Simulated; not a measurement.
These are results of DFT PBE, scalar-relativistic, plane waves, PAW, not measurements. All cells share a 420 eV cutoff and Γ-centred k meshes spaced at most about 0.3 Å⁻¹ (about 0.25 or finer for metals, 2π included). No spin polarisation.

Temperature and zero-point effects are left out.

Question: Order these relaxed structures of Ge₄P by energy, lowest first, with the energy over the lowest of them.
A.

```
CELL_PARAMETERS angstrom
2.86707 1.65530 3.99417
-2.86707 1.65530 3.99417
0.00000 -3.31061 3.99417
ATOMIC_POSITIONS crystal
Ge 0.00000 0.00000 0.50000
Ge 0.50000 0.00000 0.00000
Ge 0.00000 0.50000 0.00000
Ge 0.50000 0.50000 0.50000
P 0.00000 0.00000 0.00000
```

B.

```
CELL_PARAMETERS angstrom
3.54656 0.00000 0.00000
0.00000 3.54656 0.00000
0.00000 0.00000 8.09912
ATOMIC_POSITIONS crystal
Ge 0.50000 0.50000 0.32622
Ge 0.50000 0.50000 0.67378
Ge 0.00000 0.00000 0.16754
Ge 0.00000 0.00000 0.83245
P 0.00000 0.00000 0.50000
```

C.

```
CELL_PARAMETERS angstrom
5.62458 0.00000 0.00000
-2.81229 4.87103 0.00000
0.00000 0.00000 4.73031
ATOMIC_POSITIONS crystal
Ge 0.50000 0.00000 0.50000
Ge 0.00000 0.50000 0.50000
Ge 0.50000 0.50000 0.50000
Ge 0.00000 0.00000 0.50000
P 0.00000 0.00000 0.00000
```

D.

```
CELL_PARAMETERS angstrom
1.87230 1.08097 7.95231
-1.87230 1.08097 7.95231
0.00000 -2.16194 7.95231
ATOMIC_POSITIONS crystal
Ge 0.60632 0.60632 0.60632
Ge 0.19593 0.19593 0.19593
Ge 0.80407 0.80407 0.80407
Ge 0.39368 0.39368 0.39368
P 0.00000 0.00000 0.00000
```

E.

```
CELL_PARAMETERS angstrom
0.00000 4.60023 4.60023
4.60023 0.00000 4.60023
4.60023 4.60023 0.00000
ATOMIC_POSITIONS crystal
Ge 0.85178 0.44465 0.85178
Ge 0.85178 0.85178 0.44465
Ge 0.85178 0.85178 0.85178
Ge 0.44465 0.85178 0.85178
P 0.00000 0.00000 0.00000
```

Answer: D (0 meV/atom), B (241 meV/atom), A (330 meV/atom), C (609 meV/atom), E (712 meV/atom). Forms: D R-3m; B P4/mmm; A R-3m; C P6/mmm; E F-43m. Counting Ge atoms around P (those within 1.25 times the shortest such distance or 1.15 times the sum of covalent radii; the shortest distance is added where it exceeds 1.18 times the sum of covalent radii): D has P 6; B has P 10 from 2.7 Å; A has P 6; C has P 2; E has P 4. D holds Ge–Ge nets (shortest 2.57 Å) (bonds between like non-metal atoms; other contacts aren't counted). All come from invented guesses. Even the lowest of the cells shown lies +0.17 eV/atom against the elements.

Cells relaxed within their symmetry can be saddle points. Some candidate types were left out of the draw beforehand, so a known form may be missing.
